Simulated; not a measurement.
## What DFT gives for MnH2O

```
Mn O H
1.0
     1.60941    2.68254   -0.02462
    -1.72780    2.75090   -0.04315
     0.02553   -0.05394    4.60399
Mn O H
1 1 2
Direct
  0.97869 0.00425 0.00444
  0.64953 0.67262 0.78472
  0.32640 0.31424 0.44117
  0.65562 0.68262 0.57657
```

Method: PBE, with U_eff = 2.39 eV on Mn d (all-electron-ortho-atomic projectors), spin-orbit coupling; PAW, plane waves to 420 eV, 6×6×4 Γ-centred mesh, gaussian occupations (width 0.0146 eV), atoms fixed.

Magnetic state (reached from a saved solution, and it need not be the lowest): Mn1 along (-0.34, -0.78, -0.53).

**Electronic structure.** It is a semimetal on this mesh, with about 0.042 states/eV a cell as the mean within 0.25 eV of the Fermi level, mostly H s (54 %) and Mn s (20 %).
**Charges.** Bader charges in e: Mn +1.27, H -0.52 to +0.59, O -1.34. In the mean Mn gives up most and O takes most.
**Stress.** The pressure is 0.3 GPa (compression positive), so with the atoms held at these fractions the cell is close to zero pressure; the forces are large, so a full relaxation may end otherwise. The principal stresses -5.1, 0.0, 5.9 GPa differ, so its shape would change too.
**Moments.** Mn1 4.71 μB of spin moment in Bader basins; net size 5.00 μB a cell.
**Forces.** The largest is on O2: 2.47 eV/Å, components (0.13, -0.38, 2.44). It makes 174° with the line to a nearest neighbour, H4 at 0.96 Å, pointing away from it.

Origin: a cell with a point defect, so it need not be a known compound. Caveats: another magnetic order, which this cell may not hold, can open a gap; the k mesh is coarse if the cell is a metal; atoms or cell far from equilibrium; the SCF threshold is loose for a stress.

The run behind this (4 atoms in its input) took 61 s of wall time on 2 threads (processor not recorded). The program was a development build.
